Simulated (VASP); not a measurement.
**A VASP 6.6.1 single-point calculation on SiO$_{2}$**

INCAR

```
LCHARG = .FALSE.
SIGMA = 0.02
ISIF = 2
LASPH = .TRUE.
LREAL = .FALSE.
EDIFF = 1E-7
PREC = Medium
GGA = PS
NSW = 0
IBRION = -1
LWAVE = .FALSE.
NELM = 80
NBANDS = 15
ENCUT = 520
ISMEAR = -1
```

KPOINTS

```
KPOINTS created by Atomic Simulation Environment
0
Gamma
8 8 8
0 0 0
```

POSCAR

```
Si O
 1.0000000000000000
    -0.0369000000000000    2.2582000000000000    2.1472000000000002
     2.2566000000000002   -0.0870000000000000    2.1972999999999998
     2.2166000000000001    2.2684000000000002   -0.0471000000000000
 Si  O
   1   2
Cartesian
  0.0198625300000000  2.2477902600000004  2.1573131500000002
  1.1332707900000001  1.1060745800000000  1.1036285099999998
  3.3771571600000003  3.3361155800000000  3.1968123400000001
```

The recommended PBE PAW datasets give the neutral cell 16 valence electrons.

Command

```
mpirun -np 1 vasp_std
```

OSZICAR

```
N       E                     dE             d eps       ncg     rms          rms(c)
DAV:   1     0.473582737400E+02    0.47358E+02   -0.87608E+03  8230   0.101E+03
DAV:   2    -0.217595697560E+02   -0.69118E+02   -0.62567E+02 10336   0.218E+02
DAV:   3    -0.237103218758E+02   -0.19508E+01   -0.19456E+01  9592   0.345E+01
DAV:   4    -0.237168585754E+02   -0.65367E-02   -0.65364E-02  9788   0.236E+00
DAV:   5    -0.237168906783E+02   -0.32103E-04   -0.32103E-04  9753   0.159E-01    0.108E+01
DAV:   6    -0.212199893900E+02    0.24969E+01   -0.46200E+00  8318   0.201E+01    0.430E+00
DAV:   7    -0.211988563512E+02    0.21133E-01   -0.24515E-01 10299   0.406E+00    0.176E+00
DAV:   8    -0.211848242604E+02    0.14032E-01   -0.15265E-02  8451   0.129E+00    0.468E-01
DAV:   9    -0.211843440465E+02    0.48021E-03   -0.17741E-03  9361   0.424E-01    0.167E-01
DAV:  10    -0.211844750497E+02   -0.13100E-03   -0.31041E-04  8773   0.139E-01    0.230E-02
DAV:  11    -0.211844728003E+02    0.22494E-05   -0.10212E-05 10656   0.357E-02    0.876E-03
DAV:  12    -0.211844734385E+02   -0.63816E-06   -0.36279E-06  8619   0.178E-02    0.517E-03
DAV:  13    -0.211844738372E+02   -0.39875E-06   -0.78719E-07  8752   0.739E-03    0.198E-03
DAV:  14    -0.211844738659E+02   -0.28721E-07   -0.14580E-08  7778   0.116E-03
   1 F= -.21184474E+02 E0= -.21184474E+02  d E =-.178782E-12
```

Standard output (part)

```
POSCAR found type information on POSCAR SiO
 POSCAR found :  2 types and       3 ions
 LDA part: xc-table for (Slater+PW92), standard interpolation
 POSCAR, INCAR and KPOINTS ok, starting setup
 WAVECAR not read
 entering main loop
```

From OUTCAR

```
k-points           NKPTS =    260   k-points in BZ     NKDIM =    260   number of bands    NBANDS=     15

   NELECT =      16.0000    total number of electrons

   dimension x,y,z NGX =    18 NGY =   18 NGZ =   18
   dimension x,y,z NGXF=    28 NGYF=   28 NGZF=   28

  energy-cutoff  :      520.00
  volume of cell :       22.83
      direct lattice vectors                 reciprocal lattice vectors
    -0.036900000  2.258200000  2.147200000    -0.218166871  0.218016327  0.232686835
     2.256600000 -0.087000000  2.197300000     0.218027220 -0.208419431  0.222940556
     2.216600000  2.268400000 -0.047100000     0.225547874  0.215809839 -0.223090100

 k-points in reciprocal lattice and weights: KPOINTS created by Atomic Simulation Env
   0.00000000  0.00000000  0.00000000       0.002
   0.12500000  0.00000000 -0.00000000       0.004
   0.25000000  0.00000000 -0.00000000       0.004
   0.37500000  0.00000000 -0.00000000       0.004
   0.50000000  0.00000000 -0.00000000       0.002
  -0.00000000  0.12500000  0.00000000       0.004
   0.12500000  0.12500000  0.00000000       0.004
   0.25000000  0.12500000 -0.00000000       0.004
   ...

 E-fermi :  10.7030

 k-point     1 :       0.0000    0.0000    0.0000
  band No.  band energies     occupation
      1     -13.3542      2.00000
      2      -6.1253      2.00000
      3       3.6173      2.00000
      4       3.8194      2.00000
      5       4.1083      2.00000
      6       6.8600      2.00000
      7       7.5010      2.00000
      8       8.2774      2.00000
      9      12.2259      0.00000
     10      15.0390      0.00000
     11      15.7407      0.00000
     12      16.4744      0.00000
     13      21.5780      0.00000
     14      22.6842      0.00000
     15      24.5444      0.00000

 k-point     2 :       0.1250    0.0000   -0.0000
  band No.  band energies     occupation
      1     -13.1202      2.00000
      2      -6.4343      2.00000
      3       3.5890      2.00000
      4       3.7007      2.00000
      5       4.0624      2.00000
      6       6.3504      2.00000
      7       7.1349      2.00000
      8       7.8598      2.00000
      9      13.2325      0.00000
     10      15.4392      0.00000
     11      16.0273      0.00000
     12      16.7108      0.00000
     13      22.1122      0.00000
     14      23.0989      0.00000
     15      25.3947      0.00000

 k-point     3 :       0.2500    0.0000   -0.0000
  band No.  band energies     occupation
      1     -12.4370      2.00000
      2      -7.3077      2.00000
      3       3.0703      2.00000
      4       3.8317      2.00000
      5       4.0567      2.00000
      6       5.4595      2.00000
      7       6.3953      2.00000
      8       6.9948      2.00000
      9      14.8393      0.00000
     10      16.5443      0.00000
     11      17.0433      0.00000
     12      17.8415      0.00000
     13      23.2566      0.00000
     14      23.7973      0.00000
     15      26.6887      0.00000

 ...

  Total        1.2143730     -2.3683694      5.4887377     -0.3563203     -0.6422048      0.0845303
  in kB       85.2314132   -166.2252563    385.2299591    -25.0085308    -45.0734870      5.9328017
  external PRESSURE =     101.4120387 kB  Pullay stress =       0.0000000 kB

 POSITION                                       TOTAL-FORCE (eV/Angst)
 -----------------------------------------------------------------------------------
      0.01986      2.24779      2.15731        -0.108629      0.024243     -0.032836
      1.13327      1.10607      1.10363         0.219433      0.099082     -0.951131
      3.37716      3.33612      3.19681        -0.110804     -0.123325      0.983967
 -----------------------------------------------------------------------------------
    total drift:                                0.000598      0.000642      0.000990

  FREE ENERGIE OF THE ION-ELECTRON SYSTEM (eV)
  ---------------------------------------------------
  free  energy   TOTEN  =       -21.1844738659 eV

  energy  without entropy=      -21.1844738659  energy(sigma->0) =      -21.18447387
```

It converged. Results: gap between bands v and c on the k mesh 1.17 eV; least direct gap on the k mesh 1.17 eV; pressure 10.1 GPa; largest force 1.00 eV/Å. Band v is the last that the valence electrons fill when counted band by band, and c is the next.

On sound settings PBEsol gives a gap of 1.17 eV on its mesh and a pressure of 10.1 GPa for the intended cell.

The run took about 21 s on one core of a shared host (Intel Xeon 6975P-C) and held 0.17 GiB at most.
